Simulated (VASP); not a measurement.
The system is GdS.

```
CELL_PARAMETERS angstrom
0.00000 2.80646 2.80646
2.80646 0.00000 2.80646
2.80646 2.80646 0.00000
ATOMIC_POSITIONS crystal
Gd 0.50000 0.50000 0.50000
S 0.00000 0.00000 0.00000
```

The cell comes from a database or a generator and needn't be the stable form of this composition.

Base run:

| Property | Result |
| --- | --- |
| Program | VASP 6.6.1 |
| Functional | PBE |
| Potentials or basis | VASP PAW PBE potentials, release 64 (Gd, S) |
| Cutoff | 520 eV |
| k mesh | 6 × 6 × 6 |
| Occupations | gaussian, width 0.05 eV |
| Spin | collinear spin, ferromagnetic start |
| Starting moments | [7.0, 0.0] μB |
| Hubbard terms | Gd f U = 4 eV |

Its results: band gap on the k mesh none (metal or under the smearing width); pressure -0.6 GPa; net moment 7.08 μB per cell; site moments Gd +6.86; S -0.04 μB.

Question: The run is repeated on the same cell with these changes: hubbard terms from Gd f U = 4 eV to Gd f U = 5 eV; further incar settings from ALGO = Normal; EDIFF = 1e-06; NBANDS = 23 to ALGO = Fast; EDIFF = 1e-06. What comes out?

Answer: Band gap on the k mesh none (metal or under the smearing width); pressure -0.1 GPa; net moment 7.08 μB per cell; site moments Gd +6.87; S -0.04 μB.

Caveats: spin-orbit coupling is left out, which moves the levels of the heavy elements; a cell with one magnetic atom can't hold antiferromagnetic order, which such compounds often take.

Cost: of two timed runs behind this (PBE+U single point; inputs of 2 atoms), the shorter took 39 s of wall time and the longer 1.8 min, on one MPI rank of Intel Xeon Platinum 8559C (Emerald Rapids). Launch command: `mpirun -np 1 vasp_std > vasp.out`. The hosts were shared with other jobs, which can slow a run.
